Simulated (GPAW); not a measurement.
AgAu: phonons with RPBE

Crystal: AgAu.

```
Ag Au
1.0
     0.00000    2.63445    2.63445
     2.63445    0.00000    2.63445
     2.63445    2.63445    0.00000
Ag Au
1 1
Cartesian
  2.6345 2.6345 2.6345
  0.0000 0.0000 0.0000
```

The cell was built by a generator and needn't be a form met in nature.

| Quantity | Value |
| --- | --- |
| Program | GPAW 26.7.0 |
| Task | phonons |
| Functional | RPBE |
| Potentials or basis | the program's PAW data sets (release 1.2.1) made for this functional |
| Cutoff | 510 eV |
| Basis | pw |
| k mesh | 9 × 9 × 9 |
| Occupations | fermi-dirac, width 0.05 eV |
| Spin | no spin polarisation |
| Maxiter | 150 |
| Convergence | density=1e-06 eigenstates=1e-09 |
| Supercell | 1 × 1 × 1 |
| Supercell k mesh | 9 × 9 × 9 |
| Displacement | 0.01 |
| Relaxed first | ions |

```json
{
  "Pressure after relaxing": "20.0 GPa",
  "Band gap on the k mesh": "none (metal or under the smearing width)",
  "Highest phonon frequency at Γ": "204 cm⁻¹"
}
```

Final structure:
```cif
data_structure
_symmetry_space_group_name_H-M 'P 1'
_symmetry_Int_Tables_number 1
_cell_length_a 3.7257
_cell_length_b 3.7257
_cell_length_c 3.7257
_cell_angle_alpha 60.000
_cell_angle_beta 60.000
_cell_angle_gamma 60.000
_cell_volume 36.57
loop_
_atom_site_label
_atom_site_type_symbol
_atom_site_fract_x
_atom_site_fract_y
_atom_site_fract_z
_atom_site_occupancy
Ag1 Ag 0.50000 0.50000 0.50000 1
Au1 Au 0.00000 0.00000 0.00000 1
```

Levels at points of the mesh, in eV from the Fermi level:
```
           k point  band 12  band 13  band 14  band 15  band 16  band 17
(0.00, 0.00, 0.00)    -1.93    -0.65    -0.65     9.49     9.49     9.49
```

Phonon frequencies in cm⁻¹ (negative: imaginary):
| q point | frequencies |
| --- | --- |
| (0.000, 0.000, 0.000) | 0 0 0 204 204 204 |

Run time: 110 s on 1 thread of Arm Neoverse V2, on a shared host, peak memory 0.29 GiB.

Caveat: the cell is more than 3 GPa from zero pressure, which shifts response properties; with these Cu and Au data sets, volumes or pressures lay over 1.5 % or 2 GPa off other programs in two to four cells of ten; the cutoff is short for stress and forces, so pressures can be off by a GPa or more. The run has no spin-orbit coupling, so splittings on Au are missing.
